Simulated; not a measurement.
# A plane-wave run on Rb$_{2}$PtCl$_{6}$

Input file of the program:

```yaml
crystal:
  lattice:
    - [0.0, 5.048446, 5.048446]
    - [5.048446, 0.0, 5.048446]
    - [5.048446, 5.048446, 0.0]
  atoms:
    - { symbol: Rb, position: [0.25, 0.25, 0.25] }
    - { symbol: Rb, position: [0.75, 0.75, 0.75] }
    - { symbol: Cl, position: [0.2392, 0.2392, 0.7608] }
    - { symbol: Cl, position: [0.7608, 0.7608, 0.2392] }
    - { symbol: Cl, position: [0.7608, 0.2392, 0.2392] }
    - { symbol: Cl, position: [0.2392, 0.7608, 0.7608] }
    - { symbol: Cl, position: [0.2392, 0.7608, 0.2392] }
    - { symbol: Cl, position: [0.7608, 0.2392, 0.7608] }
    - { symbol: Pt, position: [0.0, 0.0, 0.0] }
  symmetry: { tolerance: 0.0003 }
kpoints:
  mp_grid: { grid: [5, 5, 5], shift: [0, 0, 0] }
  band_path:
    path:
      - [0.375, 0.375, 0.75]
      - [0.0, 0.0, 0.0]
      - [0.5, 0.5, 0.5]
      - [0.5, 0.25, 0.75]
      - [0.5, 0.0, 0.5]
    npoints: 13
magnetization:
  noncollinear: true
  spin_orbit: true
scf:
  occupations: { method: fermi_dirac }
  lower_state_search: "off"
  max_iter: 200
hamiltonian:
  pseudopotentials: { kind: paw_fr }
  xc: r2scan
basis:
  ecutwfc: 500
  fft_grid_basis: typed
output:
  forces: true
  stress: true
  eigenvalues: true
  bader: true
  populations: true
  elf: true
  write_potential: true
  volumetric_format: npy
  dos:
    e_range: [-12, 8]
    de: 0.05
    projected: { site_lists: { Cl: [Cl], Pt: [Pt], Rb: [Rb] } }
    method: { smearing: { sigma: 0.1, scheme: gaussian } }
checkpoint:
  read: saved_state
```

The saved state is an earlier solution for the same cell, perhaps on another mesh. The state carries no moments; the state need not be the lowest.

Output (shortened):

```
SCF iter   1: F=-25572.0466 eV  Δρ=7.35e-3  dr2=9.23e-3  dr2_τ=2.08e-3  dr2_m=0.00e0 (ungated)  |M|=0.00e0 ∫|m|=0.00e0 μB
SCF iter   2: F=-25572.0549 eV  Δρ=5.29e-3  dr2=5.15e-3  dr2_τ=3.48e-3  dr2_m=0.00e0 (ungated)  |M|=0.00e0 ∫|m|=0.00e0 μB
SCF iter   3: F=-25572.0581 eV  Δρ=5.17e-4  dr2=7.24e-4  dr2_τ=6.52e-5  dr2_m=0.00e0 (ungated)  |M|=0.00e0 ∫|m|=0.00e0 μB
SCF iter   4: F=-25572.0584 eV  Δρ=2.19e-4  dr2=1.22e-4  dr2_τ=5.42e-6  dr2_m=0.00e0 (ungated)  |M|=0.00e0 ∫|m|=0.00e0 μB
SCF iter   5: F=-25572.0584 eV  Δρ=1.25e-4  dr2=5.16e-5  dr2_τ=1.45e-6  dr2_m=0.00e0 (ungated)  |M|=0.00e0 ∫|m|=0.00e0 μB
SCF iter   6: F=-25572.0583 eV  Δρ=1.82e-5  dr2=2.09e-6  dr2_τ=1.08e-8  dr2_m=0.00e0 (ungated)  |M|=0.00e0 ∫|m|=0.00e0 μB
SCF iter   7: F=-25572.0583 eV  Δρ=6.04e-6  dr2=8.10e-8  dr2_τ=3.24e-9  dr2_m=0.00e0 (ungated)  |M|=0.00e0 ∫|m|=0.00e0 μB
Magnetization: |M| = 0.0000 μB,  M = (+0.0000, +0.0000, +0.0000) μB
Absolute magnetization: 0.0000 μB (∫|m|)
  site 0: m = (+0.0000, +0.0000, +0.0000) μB, |m| = 0.0000 μB  (R = 1.47 Å)
  site 1: m = (+0.0000, +0.0000, +0.0000) μB, |m| = 0.0000 μB  (R = 1.47 Å)
  site 2: m = (+0.0000, +0.0000, +0.0000) μB, |m| = 0.0000 μB  (R = 1.00 Å)
  site 3: m = (+0.0000, +0.0000, +0.0000) μB, |m| = 0.0000 μB  (R = 1.00 Å)
  site 4: m = (+0.0000, +0.0000, +0.0000) μB, |m| = 0.0000 μB  (R = 1.00 Å)
  site 5: m = (+0.0000, +0.0000, +0.0000) μB, |m| = 0.0000 μB  (R = 1.00 Å)
  site 6: m = (+0.0000, +0.0000, +0.0000) μB, |m| = 0.0000 μB  (R = 1.00 Å)
  site 7: m = (+0.0000, +0.0000, +0.0000) μB, |m| = 0.0000 μB  (R = 1.00 Å)
  site 8: m = (+0.0000, +0.0000, +0.0000) μB, |m| = 0.0000 μB  (R = 1.00 Å)
Free energy (F): -25572.0583 eV
Harris-Foulkes:  -25572.0583 eV  (|F-HF|=7.63e-9)
Internal energy: -25572.0581 eV  (E = F + TS)
E sigma→0 (E₀):  -25572.0582 eV
Entropy (-TS):   -0.0002 eV (-0.022 meV/atom)
Fermi energy:    3.2271 eV
--- Forces (eV/Å), atoms counted from 1 ---
  atom   1  Rb     0.0000     0.0000     0.0000
  atom   2  Rb     0.0000     0.0000     0.0000
  atom   3  Cl     0.0000     0.0000    -0.9291
  atom   4  Cl     0.0000     0.0000     0.9291
  atom   5  Cl    -0.9291     0.0000     0.0000
  atom   6  Cl     0.9291     0.0000     0.0000
  atom   7  Cl     0.0000    -0.9291     0.0000
  atom   8  Cl     0.0000     0.9291     0.0000
  atom   9  Pt     0.0000     0.0000     0.0000
--- Stress (GPa, compression-positive) ---
       -2.9511       0.0000       0.0000
        0.0000      -2.9511       0.0000
        0.0000       0.0000      -2.9511
  P = ⅓ Tr σ = -2.9511 GPa (-29.511 kbar)
--- Bader charges: 9 sites ---
  site symbol  charge [e]  shift [e]  m_x [muB]  m_y [muB]  m_z [muB]
     0     Rb      0.8890     0.0000     0.0000     0.0000     0.0000
     1     Rb      0.8890     0.0000     0.0000     0.0000     0.0000
     2     Cl     -0.4725     0.0016     0.0000     0.0000     0.0000
     3     Cl     -0.4725     0.0016     0.0000     0.0000     0.0000
     4     Cl     -0.4725     0.0016     0.0000     0.0000     0.0000
     5     Cl     -0.4724     0.0016     0.0000     0.0000     0.0000
     6     Cl     -0.4725     0.0016     0.0000     0.0000     0.0000
     7     Cl     -0.4724     0.0016     0.0000     0.0000     0.0000
     8     Pt      1.0567     0.0093     0.0000     0.0000     0.0000
```

Origin: a known structure type with other elements, at an estimated volume, so it need not be a known compound.

The run behind this (9 atoms in its input) took 5.4 min (wall time) on 4 threads (processor not recorded). The program was a development build.
